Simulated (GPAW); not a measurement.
**CuO in GPAW: convergence with bands over the usual count**

CuO:

```
CELL_PARAMETERS angstrom
3.42205 0.00000 0.00000
0.00000 3.42205 0.00000
0.00000 0.00000 4.26046
ATOMIC_POSITIONS crystal
Cu 0.00000 0.50000 0.00000
Cu 0.50000 0.00000 0.50000
O 0.00000 0.00000 0.25000
O 0.00000 0.00000 0.75000
```

Measurements of this composition are mostly on another form, of space group No. 15.

- Program: GPAW 26.7.0
- Task: convergence study
- Functional: PBE
- Potentials or basis: GPAW PAW data sets (gpaw-data 1.2.1)
- Cutoff: 800 eV
- Basis: pw
- k mesh: 5 × 5 × 4
- Occupations: fermi-dirac, width 0.05 eV
- Spin: no spin polarisation

These are the settings of the first run; the series varies bands over the usual count, with any setting tied to it.

Hardware: 1 thread of Arm Neoverse V1, with other jobs on the host.

```tsv
bands over the usual count	energy less the tightest run, at zero smearing (meV/atom)	SCF cycles	CPU time (s)	peak memory (GiB)
0.72	0.00	13	39	0.19
0.8	0.00	12	41	0.19
0.9	0.00	13	50	0.2
1	0.00	13	58	0.2
1.3	0.00	13	71	0.21
1.7	0.00	12	87	0.22
2.5	0.00	12	130	0.26
```

Against the tightest run, the energy stays within 1 meV/atom from 0.72 on. The tightest run that finished is the yardstick and may itself not be fully converged.

Caveat, for the tightest run too: the k mesh is coarse (spacing up to 0.37 Å⁻¹), so the values aren't converged; the run has no spin polarisation.
